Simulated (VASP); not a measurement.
# CsH: vacancies and antisites compared, part 2 of 11

Which native defect is cheapest in CsH, and how does that change with the growth condition? The start is a cell from a database of measured crystal structures.

VASP 6.6.1, plane waves and PAW; the level of theory is named at each step.

So far. Step 2 (The host at zero pressure): The run ended after 5 ionic steps, 0.010 eV below its first step, once forces and stress met EDIFFG = -0.02. Step 3 (Relax the host again, on a new basis): The start already met the threshold, so nothing moved. The relaxed cell has a = 6.229 Å (conventional setting).

The database entry behind the starting cell differs from later determinations by our own check (0.1 to 0.3 % short, probably kX units), so it need not match the best structure at ambient conditions.

## 4. The host's dielectric tensor, for the charge correction

Level of this step: PBEsol; plane waves and PAW (Cs_sv, H) (VASP).

Charged cells interact with their images through the host's screening, so the correction needs its dielectric constant.

INCAR reads:

```
SYSTEM = CsH
PREC = Accurate
ENCUT = 300
EDIFF = 1E-08
NELM = 120
ISMEAR = 0
SIGMA = 0.05
LREAL = .FALSE.
ALGO = Normal
GGA = PS
NBANDS = 11
LWAVE = .FALSE.
LCHARG = .FALSE.
KPAR = 8
LEPSILON = .TRUE.
IBRION = 8
NSW = 1
```

POSCAR reads:

```
CsH
1.0
    0.0000000000      3.1145095832      3.1145095832
    3.1145095832      0.0000000000      3.1145095832
    3.1145095832      3.1145095832      0.0000000000
Cs H
1 1
Direct
    0.0000000000      0.0000000000      0.0000000000
    0.5000000000      0.5000000000      0.5000000000
```

KPOINTS reads:

```
Automatic mesh
0
Gamma
6 6 6
0 0 0
```

Potentials, in the order of the species: Cs_sv and H (PBE family, release 64).

Launch:

```bash
> mpirun -np 8 vasp_std
```

Output:

```text
[... set-up lines as in an earlier step ...]
 entering main loop
       N       E                     dE             d eps       ncg     rms          rms(c)
DAV:   1     0.349573262224E+02    0.34957E+02   -0.33287E+03   352   0.517E+02
DAV:   2    -0.292382442059E+01   -0.37881E+02   -0.36541E+02   416   0.104E+02
DAV:   3    -0.530512715898E+01   -0.23813E+01   -0.23772E+01   458   0.296E+01
DAV:   4    -0.532074589774E+01   -0.15619E-01   -0.15618E-01   399   0.277E+00
DAV:   5    -0.532080896696E+01   -0.63069E-04   -0.63069E-04   450   0.180E-01    0.344E+00
DAV:   6    -0.469877057998E+01    0.62204E+00   -0.47907E-01   381   0.304E+00    0.148E+00
DAV:   7    -0.456868870723E+01    0.13008E+00   -0.52269E-01   385   0.280E+00    0.607E-01
DAV:   8    -0.458874685550E+01   -0.20058E-01   -0.62279E-02   364   0.115E+00    0.338E-01
DAV:   9    -0.458287183244E+01    0.58750E-02   -0.11548E-02   402   0.509E-01    0.339E-02
DAV:  10    -0.458314535645E+01   -0.27352E-03   -0.24926E-03   373   0.182E-01    0.315E-02
DAV:  11    -0.458320683534E+01   -0.61479E-04   -0.24359E-04   382   0.706E-02    0.210E-02
DAV:  12    -0.458319135932E+01    0.15476E-04   -0.49884E-05   427   0.340E-02    0.155E-03
DAV:  13    -0.458319228883E+01   -0.92951E-06   -0.55389E-06   376   0.967E-03    0.132E-03
DAV:  14    -0.458319245664E+01   -0.16781E-06   -0.46447E-08   449   0.126E-03    0.682E-04
DAV:  15    -0.458319243917E+01    0.17472E-07   -0.74629E-09   317   0.323E-04    0.275E-04
DAV:  16    -0.458319245091E+01   -0.11737E-07   -0.20474E-09   220   0.201E-04    0.120E-04
DAV:  17    -0.458319245311E+01   -0.22080E-08   -0.84011E-10   200   0.149E-04
   1 F= -.45831925E+01 E0= -.45831925E+01  d E =-.512945E-17
 Linear response reoptimize wavefunctions to high precision
DAV:   1    -0.458319245315E+01   -0.35811E-10   -0.13509E-10   221   0.670E-05
 Linear response G [H, r] |phi>, progress :
  Direction:   1
       N       E                     dE             d eps       ncg     rms
RMM:   1    -0.402166529226E+02   -0.40217E+02    0.16176E+02   722   0.564E+01
RMM:   2    -0.422208861770E+02   -0.20042E+01   -0.21484E+00   605   0.948E+00
RMM:   3    -0.422619740464E+02   -0.41088E-01   -0.92750E-02   617   0.131E+00
RMM:   4    -0.422634411658E+02   -0.14671E-02   -0.44643E-03   648   0.282E-01
RMM:   5    -0.422635727193E+02   -0.13155E-03   -0.16021E-04   658   0.522E-02
RMM:   6    -0.422635759025E+02   -0.31832E-05   -0.62206E-06   625   0.109E-02
RMM:   7    -0.422635761278E+02   -0.22529E-06   -0.56025E-07   531   0.242E-03
RMM:   8    -0.422635761362E+02   -0.84041E-08   -0.27278E-07   545   0.585E-04
RMM:   9    -0.422635761339E+02    0.23110E-08   -0.35779E-07   529   0.192E-04
RMM:  10    -0.422635761340E+02   -0.79709E-10   -0.13948E-06   500   0.112E-04
RMM:  11    -0.422635761340E+02   -0.12520E-10   -0.69855E-08   422   0.941E-05
 Linear response G [H, r] |phi>, progress :
  Direction:   2
       N       E                     dE             d eps       ncg     rms
RMM:   1    -0.441165983595E+02   -0.44117E+02    0.12637E+02   709   0.557E+01
RMM:   2    -0.461529305512E+02   -0.20363E+01   -0.18271E+00   598   0.898E+00
RMM:   3    -0.461986856562E+02   -0.45755E-01   -0.69916E-02   612   0.117E+00
RMM:   4    -0.461995992706E+02   -0.91361E-03   -0.37572E-03   648   0.251E-01
RMM:   5    -0.461997111541E+02   -0.11188E-03   -0.12241E-04   659   0.450E-02
RMM:   6    -0.461997136520E+02   -0.24979E-05   -0.51629E-06   623   0.990E-03
RMM:   7    -0.461997138501E+02   -0.19806E-06   -0.27899E-07   538   0.216E-03
RMM:   8    -0.461997138572E+02   -0.71768E-08   -0.73461E-08   549   0.567E-04
 Linear response G [H, r] |phi>, progress :
  Direction:   3
       N       E                     dE             d eps       ncg     rms
RMM:   1    -0.396161582183E+02   -0.39616E+02    0.17038E+02   690   0.553E+01
RMM:   2    -0.416353533108E+02   -0.20192E+01   -0.19444E+00   595   0.912E+00
RMM:   3    -0.416804805377E+02   -0.45127E-01   -0.57747E-02   599   0.122E+00
RMM:   4    -0.416818178087E+02   -0.13373E-02   -0.34166E-03   633   0.288E-01
RMM:   5    -0.416819523768E+02   -0.13457E-03   -0.19165E-04   636   0.566E-02
RMM:   6    -0.416819557370E+02   -0.33602E-05   -0.71666E-06   604   0.115E-02
RMM:   7    -0.416819559297E+02   -0.19274E-06   -0.23124E-07   532   0.264E-03
RMM:   8    -0.416819559366E+02   -0.68801E-08    0.10897E-07   543   0.702E-04
RMM:   9    -0.416819559368E+02   -0.16833E-09   -0.62318E-07   516   0.284E-04
RMM:  10    -0.416819558835E+02    0.53311E-07   -0.78065E-07   467   0.196E-04
RMM:  11    -0.416819558834E+02    0.10760E-09    0.11376E-05   393   0.180E-04
RMM:  12    -0.416819558833E+02    0.58698E-10    0.90326E-06   371   0.180E-04
RMM:  13    -0.416819558834E+02   -0.11597E-09   -0.46393E-06   347   0.180E-04
 Linear response to external field (no local field effect), progress :
  Direction:   1
       N       E                     dE             d eps       ncg     rms          rms(c)
RMM:   1    -0.385415672063E+00   -0.38542E+00   -0.10664E+00   797   0.234E+00
RMM:   2    -0.384702696400E+00    0.71298E-03   -0.10879E-02   591   0.453E-01
RMM:   3    -0.384666883759E+00    0.35813E-04   -0.29470E-04   576   0.488E-02
RMM:   4    -0.384667917375E+00   -0.10336E-05   -0.87057E-06   614   0.633E-03
RMM:   5    -0.384667985087E+00   -0.67712E-07   -0.29185E-07   552   0.901E-04
RMM:   6    -0.384667983752E+00    0.13352E-08   -0.12042E-08   423   0.163E-04
 change of polarisation eV/A/(eV/A) component  1 :     0.769    -0.108    -0.053
 dielectric tensor                  component  1 :     3.304    -0.324    -0.158
 Linear response to external field (no local field effect), progress :
  Direction:   2
       N       E                     dE             d eps       ncg     rms          rms(c)
RMM:   1    -0.497413300579E+00   -0.49741E+00   -0.13439E+00   793   0.260E+00
RMM:   2    -0.496397397447E+00    0.10159E-02   -0.12787E-02   580   0.490E-01
RMM:   3    -0.496347989130E+00    0.49408E-04   -0.34025E-04   569   0.530E-02
RMM:   4    -0.496348315640E+00   -0.32651E-06   -0.12241E-05   611   0.740E-03
RMM:   5    -0.496348380607E+00   -0.64967E-07   -0.44887E-07   555   0.112E-03
RMM:   6    -0.496348380178E+00    0.42866E-09   -0.12745E-08   431   0.193E-04
 change of polarisation eV/A/(eV/A) component  2 :    -0.108     0.993     0.069
 dielectric tensor                  component  2 :    -0.324     3.973     0.205
 Linear response to external field (no local field effect), progress :
  Direction:   3
       N       E                     dE             d eps       ncg     rms          rms(c)
RMM:   1    -0.414114293572E+00   -0.41411E+00   -0.10950E+00   774   0.240E+00
RMM:   2    -0.410162530545E+00    0.39518E-02   -0.11755E-02   589   0.457E-01
RMM:   3    -0.410195163063E+00   -0.32633E-04   -0.39702E-04   562   0.477E-02
RMM:   4    -0.410196772632E+00   -0.16096E-05   -0.11036E-05   592   0.621E-03
RMM:   5    -0.410196902283E+00   -0.12965E-06   -0.19819E-07   509   0.827E-04
RMM:   6    -0.410196901305E+00    0.97752E-09   -0.20806E-08   417   0.180E-04
 change of polarisation eV/A/(eV/A) component  3 :    -0.053     0.069     0.820
 dielectric tensor                  component  3 :    -0.158     0.205     3.457
 Linear response to external field, progress :
  Direction:   1
       N       E                     dE             d eps       ncg     rms          rms(c)
RMM:   1    -0.432302304952E+00   -0.43230E+00   -0.11683E+00  1467   0.245E+00
RMM:   2    -0.430420754700E+00    0.18816E-02   -0.11823E-02  1104   0.466E-01    0.930E-01
RMM:   3    -0.408254578924E+00    0.22166E-01   -0.24878E-02  1046   0.828E-01    0.501E-01
RMM:   4    -0.432103148327E+00   -0.23849E-01   -0.21095E-02  1056   0.792E-01    0.133E-01
RMM:   5    -0.448568497930E+00   -0.16465E-01   -0.16190E-03  1081   0.242E-01    0.243E-02
RMM:   6    -0.449573701213E+00   -0.10052E-02   -0.20869E-05  1066   0.277E-02    0.108E-02
RMM:   7    -0.450860651323E+00   -0.12870E-02   -0.13897E-05  1026   0.233E-02    0.133E-03
RMM:   8    -0.450894962586E+00   -0.34311E-04   -0.49966E-07  1149   0.386E-03    0.453E-04
RMM:   9    -0.450884246855E+00    0.10716E-04   -0.27524E-08  1198   0.100E-03    0.107E-04
RMM:  10    -0.450885547470E+00   -0.13006E-05    0.20993E-09  1112   0.231E-04    0.158E-05
RMM:  11    -0.450885310264E+00    0.23721E-06   -0.12929E-09   851   0.388E-05    0.440E-06
 change of polarisation eV/A/(eV/A) component  1 :     0.787    -0.089    -0.037
 dielectric tensor                  component  1 :     3.358    -0.267    -0.111
 Linear response to external field, progress :
  Direction:   2
       N       E                     dE             d eps       ncg     rms          rms(c)
RMM:   1    -0.432320368764E+00   -0.43232E+00   -0.11685E+00  1477   0.245E+00
RMM:   2    -0.430420923090E+00    0.18994E-02   -0.11799E-02  1108   0.466E-01    0.930E-01
RMM:   3    -0.408254682359E+00    0.22166E-01   -0.24879E-02  1046   0.828E-01    0.501E-01
RMM:   4    -0.432103514710E+00   -0.23849E-01   -0.21101E-02  1052   0.792E-01    0.133E-01
RMM:   5    -0.448568712698E+00   -0.16465E-01   -0.16194E-03  1082   0.242E-01    0.243E-02
RMM:   6    -0.449572077910E+00   -0.10034E-02   -0.20834E-05  1074   0.277E-02    0.108E-02
RMM:   7    -0.450860626446E+00   -0.12885E-02   -0.13943E-05  1017   0.233E-02    0.133E-03
RMM:   8    -0.450894857207E+00   -0.34231E-04   -0.50015E-07  1147   0.386E-03    0.454E-04
RMM:   9    -0.450884179851E+00    0.10677E-04   -0.29041E-08  1204   0.100E-03    0.107E-04
RMM:  10    -0.450885462252E+00   -0.12824E-05   -0.33167E-09  1116   0.230E-04    0.158E-05
RMM:  11    -0.450885233340E+00    0.22891E-06   -0.14102E-09   842   0.390E-05    0.439E-06
 change of polarisation eV/A/(eV/A) component  2 :    -0.075     0.787     0.046
 dielectric tensor                  component  2 :    -0.225     3.358     0.138
 Linear response to external field, progress :
  Direction:   3
       N       E                     dE             d eps       ncg     rms          rms(c)
RMM:   1    -0.432320587690E+00   -0.43232E+00   -0.11685E+00  1477   0.245E+00
RMM:   2    -0.430420970846E+00    0.18996E-02   -0.11799E-02  1108   0.466E-01    0.930E-01
RMM:   3    -0.408254642986E+00    0.22166E-01   -0.24879E-02  1046   0.828E-01    0.501E-01
RMM:   4    -0.432103545563E+00   -0.23849E-01   -0.21101E-02  1052   0.792E-01    0.133E-01
RMM:   5    -0.448568724634E+00   -0.16465E-01   -0.16194E-03  1082   0.242E-01    0.243E-02
RMM:   6    -0.449572135871E+00   -0.10034E-02   -0.20830E-05  1074   0.277E-02    0.108E-02
RMM:   7    -0.450860677493E+00   -0.12885E-02   -0.13939E-05  1018   0.233E-02    0.133E-03
RMM:   8    -0.450894908120E+00   -0.34231E-04   -0.49624E-07  1146   0.386E-03    0.454E-04
RMM:   9    -0.450884230009E+00    0.10678E-04   -0.25155E-08  1210   0.100E-03    0.107E-04
RMM:  10    -0.450885512319E+00   -0.12823E-05    0.11263E-09  1120   0.230E-04    0.158E-05
RMM:  11    -0.450885283929E+00    0.22839E-06    0.18288E-09   852   0.390E-05    0.439E-06
 change of polarisation eV/A/(eV/A) component  3 :    -0.021    -0.005     0.787
 dielectric tensor                  component  3 :    -0.063    -0.016     3.358
 Linear response DOF=           2
 Linear response progress:
  Degree of freedom:   1/  2
       N       E                     dE             d eps       ncg     rms          rms(c)
RMM:   1    -0.177850311716E+00   -0.17785E+00    0.10863E-01  1113   0.201E+00
RMM:   2    -0.180448128538E+00   -0.25978E-02   -0.23264E-03  1029   0.345E-01    0.126E-02
RMM:   3    -0.180512357393E+00   -0.64229E-04   -0.35939E-05  1177   0.417E-02    0.700E-03
RMM:   4    -0.180469305935E+00    0.43051E-04   -0.52852E-06  1196   0.150E-02    0.197E-03
RMM:   5    -0.180464438602E+00    0.48673E-05   -0.27976E-07  1165   0.369E-03    0.538E-04
RMM:   6    -0.180461711962E+00    0.27266E-05   -0.18463E-08  1183   0.994E-04    0.204E-04
RMM:   7    -0.180459007433E+00    0.27045E-05   -0.28928E-09  1131   0.343E-04    0.319E-05
RMM:   8    -0.180459298351E+00   -0.29092E-06   -0.17681E-10  1224   0.668E-05    0.167E-05
RMM:   9    -0.180459563483E+00   -0.26513E-06   -0.11400E-10  1139   0.428E-05    0.268E-06
RMM:  10    -0.180459514395E+00    0.49088E-07   -0.88642E-11  1296   0.113E-05    0.107E-06
RMM:  11    -0.180459516475E+00   -0.20799E-08   -0.10287E-10  1181   0.716E-06    0.158E-07
 first order change of Fermi-energy  -0.36024E-03
 force on displaced ion       1 direction 1 :  -0.631   0.000   0.000
 Born effective charge ion    1 direction 1 :   1.137   0.000   0.000
 Linear response progress:
  Degree of freedom:   2/  2
       N       E                     dE             d eps       ncg     rms          rms(c)
RMM:   1    -0.153025439477E-01   -0.15303E-01   -0.90892E-03  1225   0.282E-01
RMM:   2    -0.150108596858E-01    0.29168E-03   -0.24431E-04  1084   0.510E-02    0.625E-02
RMM:   3    -0.153318715300E-01   -0.32101E-03   -0.54401E-05  1035   0.273E-02    0.359E-02
RMM:   4    -0.159872959846E-01   -0.65542E-03   -0.78240E-05  1027   0.349E-02    0.335E-03
RMM:   5    -0.160211956043E-01   -0.33900E-04   -0.11763E-06  1090   0.644E-03    0.139E-03
RMM:   6    -0.160033788897E-01    0.17817E-04   -0.96105E-08  1019   0.182E-03    0.362E-04
RMM:   7    -0.160101546063E-01   -0.67757E-05   -0.21716E-08  1085   0.826E-04    0.647E-05
RMM:   8    -0.160102698174E-01   -0.11521E-06   -0.69287E-10  1092   0.164E-04    0.147E-05
RMM:   9    -0.160101609375E-01    0.10888E-06    0.12654E-11  1185   0.341E-05    0.485E-06
RMM:  10    -0.160101644251E-01   -0.34876E-08    0.46768E-11  1134   0.118E-05    0.117E-06
 first order change of Fermi-energy  -0.29912E-03
 force on displaced ion       2 direction 1 :  -0.628   0.000   0.000
 Born effective charge ion    2 direction 1 :  -1.138   0.000   0.000
 Born effective charges drift removed
 Linear response finished
```

Run time: 18 s. Hardware: 8 MPI ranks of AMD EPYC 9R45, shared host; peak memory 1.5 GiB; 2.3 min of CPU time.

From OUTCAR (step 4):

```text
The static configuration has the point symmetry O_h .

 Found     16 irreducible k-points:

   k-points           NKPTS =     16   k-points in BZ     NKDIM =     16   number of bands    NBANDS=     11

   ENCUT  =  300.0 eV  22.05 Ry    4.70 a.u.   6.22  6.22  6.22*2*pi/ulx,y,z

   NELECT =      10.0000    total number of electrons

  Total       -0.0736673     -0.0736673     -0.0736673      0.0000000      0.0000000     -0.0000000
  in kB       -1.9533789     -1.9533789     -1.9533789      0.0000000      0.0000000     -0.0000000
  external PRESSURE =      -1.9533789 kB  Pullay stress =       0.0000000 kB

  energy-cutoff  :      300.00
  volume of cell :       60.42
      direct lattice vectors                 reciprocal lattice vectors
     0.000000000  3.114509583  3.114509583    -0.160538918  0.160538918  0.160538918
     3.114509583  0.000000000  3.114509583     0.160538918 -0.160538918  0.160538918
     3.114509583  3.114509583  0.000000000     0.160538918  0.160538918 -0.160538918

 POSITION                                       TOTAL-FORCE (eV/Angst)
 -----------------------------------------------------------------------------------
      0.00000      0.00000      0.00000        -0.000000      0.000000     -0.000000
      3.11451      3.11451      3.11451         0.000000     -0.000000      0.000000
 -----------------------------------------------------------------------------------
    total drift:                               -0.000000      0.000000      0.000000

 MACROSCOPIC STATIC DIELECTRIC TENSOR (including local field effects in DFT)
 ------------------------------------------------------
           3.357852    -0.000000    -0.000000
           0.000000     3.357852    -0.000000
           0.000000     0.000000     3.357852
 ------------------------------------------------------

 PIEZOELECTRIC TENSOR (including local field effects)  for field in x, y, z        (C/m^2)
          XX          YY          ZZ          XY          YZ          ZX
  --------------------------------------------------------------------------------
  x     0.00000     0.00000     0.00000     0.00000     0.00000     0.00000
  y     0.00000     0.00000     0.00000     0.00000     0.00000     0.00000
  z     0.00000     0.00000     0.00000     0.00000     0.00000     0.00000

 BORN EFFECTIVE CHARGES (including local field effects) (in |e|, cummulative output)
 ---------------------------------------------------------------------------------
 ion    1
    1     1.13725     0.00000     0.00000
    2     0.00000     1.13725     0.00000
    3     0.00000     0.00000     1.13725
 ion    2
    1    -1.13725     0.00000     0.00000
    2     0.00000    -1.13725     0.00000
    3     0.00000     0.00000    -1.13725

 Eigenvectors and eigenvalues of the dynamical matrix
 ----------------------------------------------------

   1 f  =   12.433814 THz    78.123958 2PiTHz  414.747396 cm-1    51.422100 meV
             X         Y         Z           dx          dy          dz
      0.000000  0.000000  0.000000     0.000000    0.000000   -0.086659
      3.114510  3.114510  3.114510     0.000000    0.000000    0.996238

   2 f  =   12.433814 THz    78.123958 2PiTHz  414.747396 cm-1    51.422100 meV
             X         Y         Z           dx          dy          dz
      0.000000  0.000000  0.000000    -0.044191   -0.074545   -0.000000
      3.114510  3.114510  3.114510     0.508020    0.856975   -0.000000

   3 f  =   12.433814 THz    78.123958 2PiTHz  414.747396 cm-1    51.422100 meV
             X         Y         Z           dx          dy          dz
      0.000000  0.000000  0.000000    -0.074545    0.044191    0.000000
      3.114510  3.114510  3.114510     0.856975   -0.508020    0.000000

   4 f/i=    0.002993 THz     0.018809 2PiTHz    0.099852 cm-1     0.012380 meV
             X         Y         Z           dx          dy          dz
      0.000000  0.000000  0.000000     0.984280    0.135477   -0.072996
      3.114510  3.114510  3.114510     0.085619    0.011785   -0.006350

   5 f/i=    0.002993 THz     0.018809 2PiTHz    0.099852 cm-1     0.012380 meV
             X         Y         Z           dx          dy          dz
      0.000000  0.000000  0.000000    -0.128265    0.461100   -0.873742
      3.114510  3.114510  3.114510    -0.011157    0.040109   -0.076003

   6 f/i=    0.002993 THz     0.018809 2PiTHz    0.099852 cm-1     0.012380 meV
             X         Y         Z           dx          dy          dz
      0.000000  0.000000  0.000000    -0.085033    0.872653    0.473008
      3.114510  3.114510  3.114510    -0.007397    0.075909    0.041145

 MACROSCOPIC STATIC DIELECTRIC TENSOR IONIC CONTRIBUTION
 ------------------------------------------------------
           6.152180     0.000000     0.000000
           0.000000     6.152180    -0.000000
           0.000000    -0.000000     6.152180
 ------------------------------------------------------

 ELASTIC MODULI CONTR FROM IONIC RELAXATION (kBar)
 Direction    XX          YY          ZZ          XY          YZ          ZX
 --------------------------------------------------------------------------------
 XX           0.0000      0.0000      0.0000      0.0000      0.0000      0.0000
 YY           0.0000      0.0000      0.0000      0.0000      0.0000      0.0000
 ZZ           0.0000      0.0000      0.0000      0.0000      0.0000      0.0000
 XY           0.0000      0.0000      0.0000      0.0000      0.0000      0.0000
 YZ           0.0000      0.0000      0.0000      0.0000      0.0000      0.0000
 ZX           0.0000      0.0000      0.0000      0.0000      0.0000      0.0000
 --------------------------------------------------------------------------------

 PIEZOELECTRIC TENSOR IONIC CONTR  for field in x, y, z        (C/m^2)
          XX          YY          ZZ          XY          YZ          ZX
  --------------------------------------------------------------------------------
  x     0.00000     0.00000     0.00000     0.00000     0.00000     0.00000
  y     0.00000     0.00000     0.00000     0.00000     0.00000     0.00000
  z     0.00000     0.00000     0.00000     0.00000     0.00000     0.00000

[... 4 parts as in an earlier step ...]

[... 2 further parts left out ...]
```

Energies printed during the response cycles are not total energies of the cell. The dielectric response converges more slowly with the mesh than energies do, so tensor and charges may still move on a finer one.

This step gave:

| Quantity | Value |
| --- | --- |
| pressure of the cell | -0.1953 GPa |
| largest force of the cell | 0 eV/Å |
| Fermi energy | 0.7007 eV |
| gap on the k-mesh | 2.016 eV |
| least direct gap on the k-mesh | 2.016 eV |

Electronic dielectric tensor with local fields:

```
3.36 0.00 0.00
0.00 3.36 0.00
0.00 0.00 3.36
```

Ionic part of the static dielectric tensor:

```
6.15 0.00 0.00
0.00 6.15 0.00
0.00 0.00 6.15
```

Born effective charge (e), principal values of the symmetric part by kind of site:

| atom | atoms with these values | low | middle | high | mean |
| --- | --- | --- | --- | --- | --- |
| Cs1 | 1 | 1.14 | 1.14 | 1.14 | 1.14 |
| H2 | 1 | -1.14 | -1.14 | -1.14 | -1.14 |

In full for H2:

```
-1.14  0.00  0.00
 0.00 -1.14  0.00
 0.00  0.00 -1.14
```

[end of part 2 of 11]

[Lines on the potential files, build, host, timing and source positions are cut from VASP's logs without a mark.]

[Logs are printed without paths, hosts, clocks, repeated set-up lines and the standing remarks that a program may print on its own settings, such as how far it seeks lower states.]

[Hosts, paths, dates, database ids (printed as entryN), source tags and the programs' standing remarks are cut or masked in the printed files.]

[In band tables of VASP the shares of atoms and orbitals are scaled to a sum of 1 inside the atoms' spheres.]

[Runs that stopped without an error message from VASP are left out.]
